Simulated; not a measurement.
# BaRh2P2: the cost of one run

Program: an electronic-structure code. Level of theory: DFT PBE, scalar-relativistic, plane waves, PAW. These are calculated values, not measurements.

**1. The structure to begin with**

Symmetry: I4/mmm, No. 139, tetragonal system. The conventional cell has a = 3.950 Å, b = 3.950 Å, c = 12.791 Å, α = 90.00°, β = 90.00°, γ = 90.00°. Ba (site symmetry 4/mmm) has 8 P at 3.40 Å and 8 Rh at 3.76 Å as nearest neighbours. P (site symmetry 4mm) is surrounded by 4 Rh at 2.35 Å and 4 Ba at 3.40 Å. Around Rh (site symmetry -4m2) lie 4 P at 2.35 Å.

Coordinates:

```
CELL_PARAMETERS angstrom
-1.97503 1.97503 6.39543
1.97503 -1.97503 6.39543
1.97503 1.97503 -6.39543
ATOMIC_POSITIONS crystal
Ba 0.00000 0.00000 0.00000
P 0.65093 0.65093 0.00000
P 0.34907 0.34907 0.00000
Rh 0.75000 0.25000 0.50000
Rh 0.25000 0.75000 0.50000
```

**2. Relaxing cell and atoms**

The input, input.yaml:

```yaml
crystal:
  lattice:
    - [-1.9750285596, 1.9750285596, 6.3954343597]
    - [1.9750285596, -1.9750285596, 6.3954343597]
    - [1.9750285596, 1.9750285596, -6.3954343597]
  atoms:
    - { symbol: Ba, position: [0.0, 0.0, 0.0] }
    - { symbol: P, position: [0.65093222, 0.65093222, 0.0] }
    - { symbol: P, position: [0.34906778, 0.34906778, 0.0] }
    - { symbol: Rh, position: [0.75, 0.25, 0.5] }
    - { symbol: Rh, position: [0.25, 0.75, 0.5] }
basis:
  ecutwfc: 420
  ecutrho_ratio: 4
kpoints:
  mp_grid: { grid: [14, 14, 14] }
hamiltonian:
  xc: pbe
scf:
  occupations: { method: gaussian, width: 0.05 }
output:
  forces: true
  stress: true
  eigenvalues: true
relax:
  f_tol: 0.01
  max_steps: 60
  cell: { stress_tol: 0.04 }
```

Launch:

```console
> dft run input.yaml --threads 2 --pin off --max-ram 5120MiB --backend cpu --events-out ev --progress --plain --runs-dir out
```

What time and memory should one allow on 2 threads of Arm Neoverse V1, shared host?

About 2.5 min, with a peak of 0.84 GiB.
